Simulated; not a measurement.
**¹⁷³Yb nuclear quadrupole resonance in YbH2**

Cell: a COD entry, ions relaxed with PBE at fixed cell.

```cif
data_YbH2
_symmetry_space_group_name_H-M 'Pnma'
_symmetry_Int_Tables_number 62
_cell_length_a 5.8710
_cell_length_b 3.5610
_cell_length_c 6.7630
_cell_angle_alpha 90.000
_cell_angle_beta 90.000
_cell_angle_gamma 90.000
loop_
_atom_site_label
_atom_site_type_symbol
_atom_site_symmetry_multiplicity
_atom_site_Wyckoff_symbol
_atom_site_fract_x
_atom_site_fract_y
_atom_site_fract_z
Yb Yb 4 c 0.7417 0.7500 0.1110
H5 H 4 c 0.8578 0.7500 0.4287
H9 H 4 c 0.9714 0.7500 0.8223
```

One atom of each set is listed.

Computed with an electronic-structure code: DFT, PBE, plane waves and PAW, with spin–orbit coupling, 420 eV cutoff, Γ-centred 6×9×5 k-points, Fermi–Dirac smearing 0.05 eV.

¹⁷³Yb: I = 5/2, Q = 2800 mb (year-2017 value). Static lattice, zero field.

Task: The simulated lines lie at 76.5, 108.2 MHz. What are |C_Q|, η and |V_zz| at Yb?

Result: For I = 5/2 and η = 0 the lines are 3|C_Q|/20 and twice that; η pulls their ratio below 2. Here |C_Q| = 383 MHz, η = 0.60 and |V_zz| = 5.65 × 10²¹ V/m². The calculation gives V_zz negative; the lines don't show the sign. The site has 9 H at 2.24–2.60 Å.

With a gap of 0.14 eV under a smearing of 0.05 eV the band edges are partly filled, so small gradients can hang on the smearing and the k-mesh.

Time and hardware: the run behind this (12 atoms in its input) took 3.4 min of wall time on one thread of Intel Xeon Platinum 8488C (Sapphire Rapids). Command: `dft run input.yaml --threads 1 --pin off --max-ram 3072MiB --backend cpu --events-out ev --progress --plain --runs-dir out`. The host was shared with other jobs. The program was a development build.
